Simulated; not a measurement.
Bi started on a Ga site and Bi started on a Ga site, 6.66 Å apart on the ideal sites in zincblende GaP, 64 atoms, charge 0

All numbers come from an electronic-structure code (PAW, plane waves, no spin–orbit coupling) at the single k point (¼, ¼, ¼) without its symmetry partners. The atoms were relaxed with PBEsol in a fixed cell; other functionals are single points on those atoms unless said otherwise. The valence top and gap of the host come from its small cell on a dense mesh, with the band extrema sought between the mesh points, lined up by the mean potential, PBEsol gap 1.45 eV, HSE06 gap 2.24 eV, r²SCAN gap 1.83 eV.

Cell: a = 10.877 Å, b = 10.877 Å, c = 10.877 Å, α = 90.00°, β = 90.00°, γ = 90.00°.

Nearest atoms after relaxation, from the placed atom (for vacancies from the middle of the vacant sites): P at 2.67 Å, P at 2.67 Å, P at 2.68 Å, P at 2.71 Å, Ga at 3.60 Å.

Chemical potentials μ are those of reference phases of the elements at zero temperature by the same functional (the usual solids, diamond for C, grey Sn, and the molecules H2, N2, O2, F2, Cl2, Br2 and S8).

```
functional  E(defect) − E(host) − Σ nμ + q·E_VBM (eV)  monopole (eV)  alignment (eV)  formation energy at E_F = VBM (eV)  moment (μB)            wall time, shared host
    PBEsol                                       5.42           0.00            0.00                                5.42  0 (no spin)  15 s on NVIDIA H100 (relaxation)
     HSE06                                       6.66           0.00            0.00                                6.66  0 (no spin)               46 s on NVIDIA H100
    r²SCAN                                       6.40           0.00            0.00                                6.40  0 (no spin)              7.8 s on NVIDIA H100
```

HSE06 one-electron levels near the gap (the ten most localised at most), from the host's valence top:

| level (eV) | spin | filling | atoms sharing it | element of the atom with most weight |
| --- | --- | --- | --- | --- |
| -0.10 | both | 2.00 | 51.6 | spread |
| -0.08 | both | 2.00 | 51.0 | spread |
| 0.89 | both | 2.00 | 9.5 | P |
| 1.13 | both | 2.00 | 10.8 | P |

r²SCAN one-electron levels near the gap (the ten most localised at most), from the host's valence top:

| level (eV) | spin | filling | atoms sharing it | element of the atom with most weight |
| --- | --- | --- | --- | --- |
| -0.07 | both | 2.00 | 51.8 | spread |
| -0.05 | both | 2.00 | 51.0 | spread |
| 0.79 | both | 2.00 | 9.6 | P |
| 1.02 | both | 2.00 | 10.9 | P |

All elements are taken at their own reference at once; growth conditions shift these energies, within the limits that competing phases set.

One k point and a cell of this size can leave errors of several tenths of an eV in such numbers.
